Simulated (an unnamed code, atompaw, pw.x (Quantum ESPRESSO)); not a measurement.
## Equation-of-state test of one PAW (atompaw) potential (tungsten (W))

```json
{"Element": "tungsten", "Generator": "atompaw 4.2.0.5", "Type": "PAW", "Functional": "PBE", "Relativity": "scalar-relativistic", "Frozen core": "[Kr] 4d10 4f14 5s2", "Valence charge": "12", "Reference configuration": "5p6 5d4 6s2 6p0", "Partial waves": "6s (bound): rc 2.65 bohr; 6s channel at 2.4 Ry: rc 2.65 bohr; 5p (bound): rc 1.60 bohr; 6p (bound, empty): rc 2.65 bohr; 5d (bound): rc 2.65 bohr; 5d channel at 0.2 Ry: rc 2.40 bohr", "Local potential": "bessel scheme, radius 2.65 bohr", "Core correction": "smooth core density matched at 1.60 bohr", "Augmentation charge": "besselshape compensation charge, radius 2.30 bohr; PAW radius 2.65 bohr; waves and projectors: custom polynom2 7 10 vanderbiltortho"}
```

Crystal test: bcc W in pw.x 7.5, no spin, 14³ k-points, Fermi–Dirac smearing 0.01 Ry, cutoffs 135/900 Ry. The reference is all-electron LAPW (unnamed code) with the same functional, mesh and smearing; V0 and B0 come from Birch–Murnaghan fits to the pressures at five volumes. Errors are pseudo minus all-electron; Δ is the rms difference of the E(V) curves that follow from these fits, minima aligned, over ±6 % about the mean V0. Mesh and smearing are coarse, so the numbers serve the comparison and aren't converged zero-temperature values; the lattice is a test structure that the element need not adopt.

All-electron: a0 = 3.184 Å (V0 = 16.15 Å³/atom), B0 = 300.6 GPa.

Q: How far does the potential miss the all-electron equation of state?

A: mean pressure error (GPa): +7.36; a0 (Å): 3.208; a0 error (%): +0.74; B0 error (%): +2.6; Δ (meV/atom): 24.5. This is a poor potential for the solid.

```csv
V (Å³/atom),P all-electron (GPa),P pseudo (GPa)
15.323,17.51,26.97
15.727,8.35,16.61
16.130,0.30,7.52
16.533,-6.79,-0.46
16.936,-13.02,-7.47
```

Q: At the middle volume, how do free energy and pressure move when the wave cutoff is lowered (ecutrho held at 900 Ry)?

A:

```json
{"cutoff (Ry)": "61", "shift of F (meV/atom)": "+36.7", "shift of P (GPa)": "-0.23"}
{"cutoff (Ry)": "81", "shift of F (meV/atom)": "+18.8", "shift of P (GPa)": "-0.22"}
{"cutoff (Ry)": "108", "shift of F (meV/atom)": "+8.7", "shift of P (GPa)": "-0.01"}
```

Input at the middle volume:

```
&control
  calculation='scf', prefix='x', pseudo_dir='./', outdir='./tmp', tstress=.true., disk_io='none'
/
&system
  ibrav=0, nat=1, ntyp=1, ecutwfc=135, ecutrho=900, nbnd=14,
  occupations='smearing', smearing='fd', degauss=0.01
/
&electrons
  conv_thr=1e-09, mixing_beta=0.4, electron_maxstep=70
/
ATOMIC_SPECIES
W 1.0 W.UPF
CELL_PARAMETERS angstrom
  -1.59168867 1.59168867 1.59168867
  1.59168867 -1.59168867 1.59168867
  1.59168867 1.59168867 -1.59168867
ATOMIC_POSITIONS crystal
W 0.0000 0.0000 0.0000
K_POINTS automatic
14 14 14 0 0 0
```

```bash
pw.x < W.scf.in > W.scf.out
```

Lines of the output:

```
Message from routine setup:
     using ibrav=0 with symmetry is DISCOURAGED, use correct ibrav instead
     lattice parameter (alat)  =       5.2098  a.u.
     unit-cell volume          =     108.8506 (a.u.)^3
     number of electrons       =        12.00
     number of Kohn-Sham states=           14
     kinetic-energy cutoff     =     135.0000  Ry
     charge density cutoff     =     900.0000  Ry
     scf convergence threshold =      1.0E-09
     Exchange-correlation= SLA PW PBX PBC
     number of k points=   104  Fermi-Dirac smearing, width (Ry)=  0.0100
     iteration #  1     ecut=   135.00 Ry     beta= 0.40
     total energy              =    -720.42409644 Ry
     estimated scf accuracy    <       0.04804763 Ry
     iteration #  2     ecut=   135.00 Ry     beta= 0.40
     total energy              =    -720.45238385 Ry
     estimated scf accuracy    <       0.00613574 Ry
     iteration #  3     ecut=   135.00 Ry     beta= 0.40
     total energy              =    -720.46636805 Ry
     estimated scf accuracy    <       0.00373651 Ry
     iteration #  4     ecut=   135.00 Ry     beta= 0.40
     total energy              =    -720.46753135 Ry
     estimated scf accuracy    <       0.00000369 Ry
     iteration #  5     ecut=   135.00 Ry     beta= 0.40
     total energy              =    -720.46754105 Ry
     estimated scf accuracy    <       0.00000814 Ry
     iteration #  6     ecut=   135.00 Ry     beta= 0.40
     total energy              =    -720.46754115 Ry
     estimated scf accuracy    <       0.00000018 Ry
     iteration #  7     ecut=   135.00 Ry     beta= 0.40
     total energy              =    -720.46754116 Ry
     estimated scf accuracy    <       0.00000005 Ry
     iteration #  8     ecut=   135.00 Ry     beta= 0.40
     total energy              =    -720.46754118 Ry
     estimated scf accuracy    <          3.0E-09 Ry
     iteration #  9     ecut=   135.00 Ry     beta= 0.40
     the Fermi energy is    19.8372 ev
!    total energy              =    -720.46754119 Ry
     estimated scf accuracy    <          2.0E-11 Ry
     smearing contrib. (-TS)   =      -0.00231562 Ry
     The total energy is F=E-TS. E is the sum of the following terms:
     one-electron contribution =       4.81614550 Ry
     hartree contribution      =      11.80951468 Ry
     xc contribution           =     -18.10312546 Ry
     ewald contribution        =     -87.11349141 Ry
     one-center paw contrib.   =    -631.87426888 Ry
     convergence has been achieved in   9 iterations
          total   stress  (Ry/bohr**3)                   (kbar)     P=       75.21
     Message from routine punch:
     Nothing written, as per user request (disk_io='none')
```

The run at the middle volume (104 k-points, 9 iterations) took about 27 s on one core of a shared host (AMD EPYC 9R45 96-Core Processor, 96 threads, 376 GiB, load 75).
